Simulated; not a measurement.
AcB12 in the UB12-type structure

Computed with an electronic-structure code (plane waves, PAW, 600 eV cutoff): PBE, scalar-relativistic, no spin polarisation, Γ-centred 6×6×6 mesh, 0.05 eV Gaussian smearing. The datasets are the program's generated set soft_2.

```xyz
13
Lattice="0.0000 3.8616 3.8616 3.8616 0.0000 3.8616 3.8616 3.8616 0.0000" Properties=species:S:1:pos:R:3 pbc="T T T"
Ac    0.0000    0.0000    0.0000
B     3.8616    5.1535    5.1535
B     3.8616    2.5698    2.5698
B     3.8616    5.1535    2.5698
B     3.8616    2.5698    5.1535
B     5.1535    5.1535    3.8616
B     5.1535    2.5698    3.8616
B     2.5698    5.1535    3.8616
B     2.5698    2.5698    3.8616
B     5.1535    3.8616    5.1535
B     5.1535    3.8616    2.5698
B     2.5698    3.8616    2.5698
B     2.5698    3.8616    5.1535
```

This is a trial structure made by placing the elements on a prototype's sites, so it needn't be the stable form.

The cell is relaxed to zero pressure at this level.

The cell has space group Fm-3m (read at 0.01 Å). In it the stress is 0.00, 0.00, 0.00, 0.00, 0.00, 0.00 GPa and the largest force component 0.007 eV/Å. Each change below starts from this cell, without further relaxation. Stress is in GPa, positive in compression, in the order xx, yy, zz, yz, xz, xy; energies are counted from the cell above and are free energies with the smearing's entropy, which match forces and stress in a metal.

What happens when atom 3 (B) is moved by 0.05 Å along x?

The energy changes by 20.5 meV per cell, and the force on it along the shift is -0.820 eV/Å (−F/u = 16.40 eV/Å²). Stress: 0.05, 0.05, 0.05, 0.02, 0.37, 0.37.
```tsv
atom	Fx (eV/Å)	Fy	Fz
Ac1	0.016	0.001	0.001
B2	0.143	0.009	0.009
B3	-0.820	-0.048	-0.048
B4	-0.006	0.008	-0.006
B5	-0.006	-0.006	0.008
B6	0.033	-0.023	-0.025
B7	0.161	-0.050	0.172
B8	0.020	0.036	0.027
B9	0.121	0.042	-0.142
B10	0.033	-0.025	-0.023
B11	0.161	0.172	-0.050
B12	0.121	-0.142	0.042
B13	0.020	0.027	0.036
```

What happens when atom 9 (B) is moved by 0.08 Å along y?

The energy changes by 52.0 meV per cell, and the force on it along the shift is -1.293 eV/Å (−F/u = 16.16 eV/Å²). Stress: 0.02, -0.14, 0.83, 0.00, 0.00, 0.40.
| atom | Fx (eV/Å) | Fy | Fz |
| --- | --- | --- | --- |
| Ac1 | -0.122 | 0.158 | 0.000 |
| B2 | -0.044 | 0.006 | 0.057 |
| B3 | 0.067 | 0.112 | 0.047 |
| B4 | -0.044 | 0.006 | -0.057 |
| B5 | 0.067 | 0.112 | -0.047 |
| B6 | 0.092 | 0.328 | 0.000 |
| B7 | -0.059 | -0.053 | 0.000 |
| B8 | 0.054 | 0.019 | 0.000 |
| B9 | -0.205 | -1.293 | 0.000 |
| B10 | 0.056 | 0.043 | 0.000 |
| B11 | 0.056 | 0.043 | 0.000 |
| B12 | 0.041 | 0.259 | -0.331 |
| B13 | 0.041 | 0.259 | 0.331 |

What stress follows from an engineering strain of -2 % in zz, atoms carried along?

2.06, 2.06, 9.01, 0.00, 0.00, 0.00 GPa; the energy changes by 63.5 meV per cell.
```tsv
atom	Fx (eV/Å)	Fy	Fz
Ac1	0.000	0.000	0.000
B2	0.000	-0.008	-0.037
B3	0.000	0.008	0.037
B4	0.000	-0.008	0.037
B5	0.000	0.008	-0.037
B6	0.137	0.137	0.000
B7	0.137	-0.137	0.000
B8	-0.137	0.137	0.000
B9	-0.137	-0.137	0.000
B10	-0.008	0.000	-0.037
B11	-0.008	0.000	0.037
B12	0.008	0.000	0.037
B13	0.008	0.000	-0.037
```
The change of the stress over the strain gives a clamped-atom stiffness of about 451 GPa for this component, a secant value that lies under the elastic constant in tension and over it in compression, by several per cent for each per cent of strain.
In a harmonic crystal the energy would rise by V(½Cε² − σ₀ε), with σ₀ the stress of the unstrained cell, = 64.8 meV, which matches.

What stress follows from an engineering strain of 2 % in xz, atoms carried along?

0.11, 0.00, 0.11, 0.00, -4.59, 0.00 GPa; the energy changes by 33.0 meV per cell.
```
atom  Fx (eV/Å)      Fy      Fz
 Ac1      0.000   0.000   0.000
  B2     -0.107   0.007   0.016
  B3      0.107  -0.007  -0.016
  B4      0.107   0.007  -0.016
  B5     -0.107  -0.007   0.016
  B6      0.016   0.007  -0.107
  B7      0.016  -0.007  -0.107
  B8     -0.016   0.007   0.107
  B9     -0.016  -0.007   0.107
 B10     -0.059   0.000  -0.059
 B11      0.061   0.000  -0.061
 B12      0.059   0.000   0.059
 B13     -0.061   0.000   0.061
```
The change of the stress over the strain gives a clamped-atom stiffness of about 230 GPa for this component.
In a harmonic crystal the energy would rise by V(½Cε² − σ₀ε), with σ₀ the stress of the unstrained cell, = 33.0 meV, which matches.

All atoms and the cell are disturbed at random:
```xyz
13
Lattice="0.0759 3.8910 3.8372 3.8853 0.0229 3.8902 3.8752 3.9338 0.0331" Properties=species:S:1:pos:R:3 pbc="T T T"
Ac   -0.0429    0.0328    0.0068
B     3.9572    5.2362    5.1634
B     3.9148    2.7093    2.5660
B     3.8778    5.1864    2.6136
B     3.9243    2.5598    5.1519
B     5.2032    5.2391    3.8859
B     5.2117    2.6018    3.8582
B     2.6280    5.1779    3.9314
B     2.6931    2.6379    3.8358
B     5.2778    3.8816    5.1399
B     5.1534    3.9364    2.6342
B     2.5700    3.9288    2.5906
B     2.6497    3.9581    5.1857
```
Give the energy change, the stress and the forces.

451.2 meV per cell; stress 3.25, -3.16, 2.13, 0.24, -5.13, -1.91 GPa.
| atom | Fx (eV/Å) | Fy | Fz |
| --- | --- | --- | --- |
| Ac1 | 0.999 | -0.714 | -0.554 |
| B2 | 0.128 | 0.203 | 0.140 |
| B3 | -0.031 | -1.187 | -0.200 |
| B4 | 0.159 | 0.569 | -0.135 |
| B5 | -0.172 | 0.840 | 0.381 |
| B6 | 0.169 | 0.347 | -0.028 |
| B7 | -0.283 | -0.009 | 0.684 |
| B8 | -0.261 | 0.562 | -1.111 |
| B9 | -1.214 | -0.277 | 0.707 |
| B10 | -1.441 | 0.419 | 0.350 |
| B11 | 1.147 | 0.239 | -0.461 |
| B12 | 0.630 | -0.095 | 0.068 |
| B13 | 0.170 | -0.898 | 0.160 |

Spin–orbit coupling, which matters for such heavy elements, is left out. The cell is a metal with an odd number of electrons, and spin polarisation wasn't tried.

Run times: 6 timed runs behind this (PBE single point; inputs of 13 atoms) took 9.6 to 26 s of wall time each (median 19 s), on 8 threads (processor not recorded). The program was a development build.
